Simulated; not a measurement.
The numbers come from plane-wave PAW DFT: r2SCAN, no spin polarisation, 500 eV, 5×2×5 (shifted by 0, 0, 0.5 steps) k points, fermi-dirac occupations (width 0.1 eV). Nothing was relaxed.

Computed maps in the lattice plane spanned by a (left to right, 4.04 Å, 12 points from zero) and c (bottom to top, 4.10 Å, 12 points from zero), 88° apart, at height 0.146 along b. The fields are smooth PAW ones with compensation charges, not the true ones near nuclei.

Valence density. Digits on a logarithmic scale: 0 up to 0.03 e/Å³, each further digit a factor of 1.6, 9 from 1.3 e/Å³ up:
```
997655556799
998654446899
998643346899
997643345799
877654445678
666666655556
556789865444
457999986433
457999996533
457999996544
567899976555
777777766677
```

ELF. Ten even steps from '0' (0.00) to '9' (0.61):
```
368976668763
026753258720
016741148720
147742138861
678866546887
888888875688
578766787434
267610378511
266402067611
377500167632
688753578666
679977788876
```

**Question.** The cell is BeTe$_{2}$S. Which atoms lie within 0.2 Å of this plane, and where (fractions of a and c)?

**Answer.** Te at (0.96, 0.78), Te at (0.41, 0.23). The whole cell:
```
CELL_PARAMETERS angstrom
4.03622 0.11307 -0.08253
1.68381 -11.76761 -0.12052
0.08276 -0.02688 -4.09540
ATOMIC_POSITIONS crystal
Te 0.96181 0.14556 0.77747
Te 0.09080 0.82976 0.25488
Te 0.58897 0.85670 0.81528
Te 0.40559 0.14233 0.23319
S 0.27777 0.41407 0.76050
S 0.69436 0.60598 0.22514
Be 0.23277 0.62731 0.73365
Be 0.80435 0.34659 0.17667
```

Origin: a known structure type with other elements, at an estimated volume, so it need not be a known compound. Caveats: many states at the Fermi level without spin polarisation, so a magnetic state may lie lower; the k mesh is coarse if the cell is a metal; atoms or cell far from equilibrium.

Time and hardware: the run behind this (8 atoms in its input) took 1.7 min of wall time on one thread (processor not recorded). The program was a development build.
